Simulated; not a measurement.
Property card of a ZrS2 sheet

It was reached by relaxing an invented guess, and it needn't be the stable form of this composition.

The calculation used DFT PBE, scalar-relativistic, plane waves, PAW. Plane waves to 420 eV, a k mesh through Γ of 12×12×1 on the computed 3-atom cell and Gaussian smearing (0.02 eV); no spin polarisation.

The sheet is periodic along a and b; c holds vacuum.

```cif
data_structure
_symmetry_space_group_name_H-M 'P 1'
_symmetry_Int_Tables_number 1
_cell_length_a 3.6852
_cell_length_b 3.6852
_cell_length_c 29.3534
_cell_angle_alpha 90.000
_cell_angle_beta 90.000
_cell_angle_gamma 120.000
_cell_volume 345.24
loop_
_atom_site_label
_atom_site_type_symbol
_atom_site_fract_x
_atom_site_fract_y
_atom_site_fract_z
_atom_site_occupancy
Zr1 Zr 0.00000 0.00000 0.28957 1
S1 S 0.66667 0.33333 0.33891 1
S2 S 0.33333 0.66667 0.24024 1
```

Energies over the elements count from the elements' standard structures at the same level, with no fitted energy shifts.

| Item | Value |
| --- | --- |
| Layer group | p-3m1 (No. 72) |
| In-plane cell | a = 3.685 Å, b = 3.685 Å, γ = 120.0° |
| Area per atom | 3.92 Å² |
| Thickness between the outermost nuclei | 2.90 Å |
| Formation energy | −1.564 eV/atom |
| Band gap over mesh and path | 1.20 eV |
| Löwdin character of the top 1 eV of the valence band | S 3p 91 % |
| Löwdin character of the lowest 1 eV of the conduction band | Zr 4d 76 %, S 3p 18 % |
| Bader charges (e) | Zr1 2.09, S2 -1.05, S3 -1.05 |

Levels along Γ–M–K–Γ, in eV from a zero inside the gap, sorted by energy at each point. Points in fractions of the primitive reciprocal vectors: Γ (0.000 0.000 0.000), M (0.500 0.000 0.000), K (0.333 0.333 0.000).
| point | k (1/Å, with 2π) | band 9 | band 10 | band 11 | band 12 | band 13 | band 14 | band 15 |
| --- | --- | --- | --- | --- | --- | --- | --- | --- |
| Γ | 0.000 | -3.20 | -1.39 | -0.60 | -0.60 | 1.09 | 1.09 | 2.04 |
| - | 0.141 | -3.17 | -1.26 | -0.95 | -0.75 | 1.15 | 1.28 | 2.11 |
| - | 0.281 | -3.08 | -1.69 | -1.06 | -1.04 | 1.15 | 1.67 | 2.30 |
| - | 0.422 | -2.99 | -2.47 | -1.33 | -0.96 | 1.02 | 2.07 | 2.53 |
| - | 0.562 | -2.96 | -2.92 | -1.50 | -1.12 | 0.86 | 2.38 | 2.74 |
| - | 0.703 | -2.92 | -2.83 | -1.55 | -1.44 | 0.73 | 2.59 | 2.90 |
| - | 0.844 | -2.95 | -2.71 | -1.67 | -1.54 | 0.64 | 2.72 | 3.01 |
| M | 0.984 | -2.96 | -2.77 | -1.71 | -1.52 | 0.60 | 2.76 | 3.04 |
| - | 1.066 | -2.91 | -2.76 | -1.71 | -1.63 | 0.68 | 2.75 | 3.02 |
| - | 1.147 | -2.81 | -2.73 | -1.89 | -1.72 | 0.89 | 2.73 | 2.94 |
| - | 1.228 | -2.72 | -2.71 | -2.21 | -1.75 | 1.14 | 2.71 | 2.83 |
| - | 1.309 | -2.82 | -2.61 | -2.42 | -1.81 | 1.39 | 2.70 | 2.70 |
| - | 1.390 | -3.11 | -2.50 | -2.43 | -1.92 | 1.60 | 2.58 | 2.68 |
| - | 1.472 | -3.42 | -2.40 | -2.38 | -2.04 | 1.75 | 2.53 | 2.64 |
| K | 1.553 | -3.64 | -2.35 | -2.35 | -2.11 | 1.79 | 2.57 | 2.57 |
| - | 1.715 | -3.23 | -2.53 | -2.40 | -1.89 | 1.73 | 2.37 | 2.77 |
| - | 1.877 | -2.93 | -2.57 | -2.56 | -1.54 | 1.66 | 2.13 | 2.90 |
| - | 2.040 | -3.09 | -2.56 | -2.29 | -1.19 | 1.56 | 1.90 | 2.98 |
| - | 2.202 | -3.14 | -2.41 | -1.83 | -0.95 | 1.50 | 1.69 | 2.77 |
| - | 2.365 | -3.08 | -1.83 | -1.30 | -0.98 | 1.45 | 1.47 | 2.42 |
| - | 2.527 | -3.16 | -1.23 | -1.03 | -0.81 | 1.22 | 1.28 | 2.13 |
| Γ | 2.689 | -3.20 | -1.39 | -0.60 | -0.60 | 1.09 | 1.09 | 2.04 |

The last run used a 12×12×1 mesh for its 3-atom cell and Gaussian smearing of 0.02 eV. Kohn–Sham gaps at this level usually fall short of measured ones. The reference form of S is held partly by dispersion forces, which this level lacks.

Run time: one of the runs behind this, the PBE single point (3 atoms in its input), took 92 s of wall time on one thread of Arm Neoverse N1, with a peak memory of 0.51 GiB. Command: `dft run input.yaml --threads 1 --pin off --max-ram 2560MiB --backend cpu --events-out ev --progress --plain --runs-dir out`. The host was shared, so the time is rough. The program was a development build.
